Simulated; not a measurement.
**TeO5, before and after**

The guess for TeO5 was proposed by analogy with related compounds (P4/mmm, No. 123). Its size is a guess.

start.cif

```cif
data_structure
_symmetry_space_group_name_H-M 'P 1'
_symmetry_Int_Tables_number 1
_cell_length_a 4.1000
_cell_length_b 4.1000
_cell_length_c 4.5000
_cell_angle_alpha 90.000
_cell_angle_beta 90.000
_cell_angle_gamma 90.000
_cell_volume 75.65
loop_
_atom_site_label
_atom_site_type_symbol
_atom_site_fract_x
_atom_site_fract_y
_atom_site_fract_z
_atom_site_occupancy
Te1 Te 0.00000 0.00000 0.00000 1
O1 O 0.50000 0.50000 0.63700 1
O2 O 0.50000 0.50000 0.36300 1
O3 O 0.50000 0.00000 0.00000 1
O4 O 0.00000 0.50000 0.00000 1
O5 O 0.00000 0.00000 0.50000 1
```

All numbers below come from DFT PBE, scalar-relativistic, plane waves, PAW. Cutoff 420 eV, Gaussian smearing, Γ-centred meshes. Cell and atoms relax first on a coarse mesh, the cell is then made exact in the group found at 0.06 to 0.08 Å, and last on a converged mesh; the steps can't lower the symmetry of their start. No spin polarisation.

end.cif

```cif
data_structure
_symmetry_space_group_name_H-M 'P 1'
_symmetry_Int_Tables_number 1
_cell_length_a 4.1364
_cell_length_b 4.1364
_cell_length_c 3.9962
_cell_angle_alpha 90.000
_cell_angle_beta 90.000
_cell_angle_gamma 90.000
_cell_volume 68.37
loop_
_atom_site_label
_atom_site_type_symbol
_atom_site_fract_x
_atom_site_fract_y
_atom_site_fract_z
_atom_site_occupancy
Te1 Te 0.00000 0.00000 0.00000 1
O1 O 0.50000 0.50000 0.64834 1
O2 O 0.50000 0.50000 0.35166 1
O3 O 0.50000 0.00000 0.00000 1
O4 O 0.00000 0.50000 0.00000 1
O5 O 0.00000 0.00000 0.50000 1
```

The symmetry stays P4/mmm (No. 123). The volume per atom shrinks by 9.6 %, from 12.6 to 11.4 Å³. The shortest distance goes from 1.23 Å (O–O) to 1.19 Å (O–O). The end holds O–O pairs (shortest 1.19 Å, as in O₂). The ratio c/a of the conventional cell changes by a factor of 0.88.

* Volume per atom: 11.40 Å³
* Density: 5.04 g/cm³
* Energy over the elements: −0.12 eV/atom
* Gap on the 8×8×8 mesh of the 6-atom cell: 0 eV (a metal)

Energies over the elements count from the elements' standard structures at the same level (O₂ as a molecule), with no fitted energy shifts.

The last run used Gaussian smearing of 0.10 eV. Spin–orbit coupling, which can matter for Te, is left out. The reference form of Te is held partly by dispersion forces, which this level lacks. A structure relaxed within its symmetry needn't be a true minimum. Another cell of the same search, in P-31m, lies 299 meV/atom lower, so this cell isn't the stable form at this level.

Timing: 3 of the runs behind this (PBE cell relaxation; inputs of 6 to 12 atoms) took 34 to 85 s of wall time each, on one thread of AMD EPYC 7R43 (Zen 3). Launch command: `dft run input.yaml --threads 1 --pin off --max-ram 2560MiB --backend cpu --events-out ev --progress --plain --runs-dir out`. The hosts were shared, and the program was a development build.
